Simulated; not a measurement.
Relaxing silver (A15)

Method: DFT, r2SCAN, plane waves (500 eV) with PAW, scalar-relativistic. (PAW data from PBE, frozen cores regenerated.)

k-point mesh 5×5×5, Fermi-Dirac smearing 0.1 eV, no spin polarisation. Cell and atoms relax.

Starting structure:

```yaml
crystal:
  lattice:
    - [5.1482893941, 0.0, 0.0]
    - [0.0, 5.1482893941, 0.0]
    - [0.0, 0.0, 5.1482893941]
  atoms:
    - { symbol: Ag, position: [0.0, 0.0, 0.0] }
    - { symbol: Ag, position: [0.5, 0.5, 0.5] }
    - { symbol: Ag, position: [0.25, 0.0, 0.5] }
    - { symbol: Ag, position: [0.75, 0.0, 0.5] }
    - { symbol: Ag, position: [0.5, 0.25, 0.0] }
    - { symbol: Ag, position: [0.5, 0.75, 0.0] }
    - { symbol: Ag, position: [0.0, 0.5, 0.25] }
    - { symbol: Ag, position: [0.0, 0.5, 0.75] }
hamiltonian:
  xc: r2scan
  pseudopotentials:
    kind: paw
    paw:
      Ag: "pseudopotentials/Ag.paw"
basis:
  ecutwfc: 500
  fft_grid_basis: typed
kpoints:
  mp_grid: { grid: [5, 5, 5], shift: [0, 0, 0] }
magnetization:
  spin_polarized: false
scf:
  occupations: { method: fermi_dirac, width: 0.1 }
relax:
  max_steps: 60
  f_tol: 0.01
  cell: {}
```

Question: What cell does the relaxation end in?

Answer: Pm-3n with a = 5.224 Å; 17.82 Å³ per atom against 17.06 at the start (4.5 %).

Question: How much energy does the relaxation gain?

Answer: 11.0 meV per atom.

Path of the relaxation (the plane waves are chosen anew near the end, which can shift the energy a little):

```tsv
step	E − E(final) (meV/atom)	V (Å³/atom)	P (GPa)	max force (eV/Å)
0	10.99	17.057	4.81	0.000
1	8.82	18.533	-3.40	0.000
2	0.64	17.892	-0.38	0.000
3	0.52	17.822	0.00	0.000
4	0.00	17.822	0.02	0.000
```

Time and hardware: the r2SCAN relaxation behind this (8 atoms in its input) needed 60 s of wall time on 2 threads (processor not recorded). The program was a development build.
